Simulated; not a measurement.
CdO2, fluorite type; equations of state without spin from built-in PAW hard set, 700 eV.

PBE (k-mesh 18³, smearing 0.061 eV) gives V₀ = 12.848 Å³/atom and B₀ = 105 GPa.

What does r²SCAN give (700 eV, k-mesh 11³, smearing 0.1 eV)?

V₀ = 12.312 Å³/atom (-4.2 %) and B₀ = 124 GPa (+18 %).

This cubic structure is a model: it isn't the usual form of the substance at ambient conditions, and such phases are metastable or hypothetical. Spin polarisation is left out, and a magnetic state may lie lower. Potentials made with PBE were used with another functional (at least in: built-in PAW hard set, 700 eV (r²SCAN)).
